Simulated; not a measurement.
input.yaml

```yaml
crystal:
  lattice:
    - [2.9894665845, 0.0, 0.0]
    - [-1.4947332922, 2.5889540059, 0.0]
    - [0.0, 0.0, 10.117684327]
  atoms:
    - { symbol: As, position: [0.0, 0.0, 0.0] }
    - { symbol: As, position: [0.0, 0.0, 0.5] }
    - { symbol: As, position: [0.3333333333, 0.6666666667, 0.25] }
    - { symbol: As, position: [0.6666666667, 0.3333333333, 0.75] }
hamiltonian:
  xc: revpbe
  pseudopotentials:
    kind: paw
    paw:
      As: "pseudopotentials/As.paw"
basis:
  ecutwfc: 420
  fft_grid_basis: typed
kpoints:
  mp_grid: { grid: [16, 16, 4], shift: [0, 0, 0] }
magnetization:
  spin_polarized: false
scf:
  occupations: { method: fermi_dirac, width: 0.1 }
```

Output

```
Engine: dft, x86_64-unknown-linux-gnu
Pseudopotentials: kind: paw
Pseudopotential: As, paw, valence charge 15, recommended cutoff 420 eV (normal) 
Functional definition: revPBE
  parameter kappa = 1.245
  parameter beta = 0.06672455060314922
  exchange = pbe_x(kappa = kappa, mu = beta*pi^2/3)
  correlation = pbe_c(beta = beta)
Crystal: 4 atoms, lattice volume = 78.307 Å³
Basis set: ecut = 420 eV, 1497 PW (Γ)
Bands: 35, of which v1, the nominal top of the filled ones, is band 30 counted from 1 (29 counted from 0)
Symmetry: 24 space group operations
Space group: P63/mmc (ITA 194), of the structure as read, at distance tolerance 4.3e-5 Å
k-points: 90 of 1024
Non-local potential: As, projectors of the file, l = 0: 2, l = 1: 2, l = 2: 3, l = 3: 1
PAW form: soft (Blöchl's): semilocal exchange-correlation on the pseudo side does not see the compensation charge
PAW frozen core: As, regenerated for the run's functional, and the local potential with it (the file was generated under x = pbe(κ = 0.804, μ = 0.2195149727645171), c = pbe(β = 0.06672455060314922))
PAW one-centre angular grid: As, 590 points (default); XC on 64 Gauss nodes
Initial density: superposition of atomic densities (neutral atoms: chi_scale 0, normalization atom), corrected by the library's trained network
Initial wavefunctions: pseudopotential atomic-orbital guess
Functional: x = revpbe(κ = 1.245, μ = 0.2195149727645171), c = pbe(β = 0.06672455060314922)
SCF iter   1: F=—  HF=-19439.091677 eV  |F-HF|=—  |Δ(HF+E_count)|=         —  Δρ=1.90e-3  dr2=2.56e-3  ethr=1.77e-3  ⟨swp⟩=5.4  Hψ=11309  notcnv=0
SCF iter   2: F=—  HF=-19439.091228 eV  |F-HF|=—  |Δ(HF+E_count)|=   4.49e-4  Δρ=1.15e-3  dr2=1.05e-3  ethr=4.27e-6  ⟨swp⟩=2.6  Hψ=6736  notcnv=0
SCF iter   3: F=—  HF=-19439.091521 eV  |F-HF|=—  |Δ(HF+E_count)|=   2.94e-4  Δρ=4.38e-4  dr2=1.74e-4  ethr=1.75e-6  ⟨swp⟩=1.8  Hψ=3549  notcnv=0
SCF iter   4: F=—  HF=-19439.091529 eV  |F-HF|=—  |Δ(HF+E_count)|=   7.41e-6  Δρ=1.04e-4  dr2=5.98e-6  ethr=2.90e-7  ⟨swp⟩=2.2  Hψ=4450  notcnv=0
SCF iter   5: F=—  HF=-19439.091531 eV  |F-HF|=—  |Δ(HF+E_count)|=   2.48e-6  Δρ=1.62e-5  dr2=2.41e-7  ethr=9.97e-9  ⟨swp⟩=2.5  Hψ=5980  notcnv=0
SCF iter   6: F=-19439.091531 eV  HF=-19439.091531 eV  |F-HF|=4.24e-8  |Δ(HF+E_count)|=   2.07e-8  Δρ=7.61e-6  dr2=3.66e-8  ethr=1.67e-10  ⟨swp⟩=3.0  Hψ=8283  notcnv=0
SCF 1 converged in 6 iterations: F = -19439.091531 eV  dr2 = 3.66e-8
SCF converged after 6 iterations
Free energy (F): -19439.091531 eV
Harris-Foulkes:  -19439.091531 eV  (|F-HF|=4.24e-8)
Internal energy: -19439.020709 eV  (E = F + TS)
E sigma→0 (E₀):  -19439.056120 eV
Entropy (-TS):   -0.070822 eV (-17.706 meV/atom)
Fermi energy:    12.150888 eV
--- Per-component energies (eV) ---
  E_band       = -844.406175
  E_kinetic    = 405.205040
  E_local      = -5902.156950  (includes V_loc(G=0)·N_el)
  E_nonlocal   = -2688.750247
  E_hartree    = 3357.419837
  E_xc         = -316.047183
  E_vxc        = -315.225649  (∫ρ·V_xc dr)
  E_paw        = -7351.147333  (= ΣΔE_a)
  E_vpaw       = 941.684634  (= ΣTr[D̂ρ^β])
  E_aug_tail   = 0.000026  (compensation charges beyond the density's cutoff)
  E_ewald      = -6942.870640
  E_core_change = -0.673258  (= ΣΔE_core)
  E_smearing   = -0.070822  (= −TS)
  E_closure    = -0.000000  (closes the sum)
  Σ components = -19439.091531   (vs F -19439.091531, Δ=0.00e0)
```

Launched by

```sh
dft run input.yaml --threads 2 --pin off --max-ram 5120MiB --backend cpu --events-out ev --progress --plain --runs-dir out
```

On 2 threads of Intel(R) Xeon(R) Platinum 8488C (Sapphire Rapids) (shared host) this took about 4.5 s of wall time and 8.4 s of CPU time.
